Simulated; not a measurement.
Stability checks on a candidate for CdF₂

The cell was found from a structure generator's guess, not taken from experiment.

Level of theory: DFT PBE+D3(BJ), scalar-relativistic, plane waves, PAW. Cutoff 420 eV, Γ-centred 6×6×4 mesh (6-atom cell), Gaussian smearing of 0.02 eV, no spin polarisation.

Space group P6_3mc (No. 186). a = 3.661 Å, b = 3.661 Å, c = 7.133 Å, α = 90.00°, β = 90.00°, γ = 120.00°
```tsv
atom	site	symmetry	x	y	z
Cd	2b	3m.	0.6667	0.3333	0.6653
F	2a	3m.	0.0000	0.0000	0.7761
F	2b	3m.	0.3333	0.6667	0.5248
```

Energies over the elements count from the elements' standard structures at the same level (F₂ as a molecule), with no fitted energy shifts.

**Question.** These tests were run: energy against the elements; phonons on a 2×2×1 q mesh. What do they show?

**Answer.**

```
                       test                         result
energy against the elements                 −2.125 eV/atom
  phonons on a 2×2×1 q mesh  no imaginary mode on the mesh
```

It fails none of these tests. Whether a mixture of other phases lies lower isn't tested here.

The run for the phonons used a 6×6×4 k mesh.

Wall-clock times, where recorded: PBE+D3(BJ) single point (6 atoms), 11 s; PBE+D3(BJ) cell relaxation (3 runs, 6 atoms), 12 s to 5.4 min each; PBE+D3(BJ) phonon run, 5.6 min. They ran on one thread of Intel Xeon at 2.7 GHz. The times give a sense of scale, and aren't a controlled comparison. The hosts were shared with other jobs. The program was a development build.
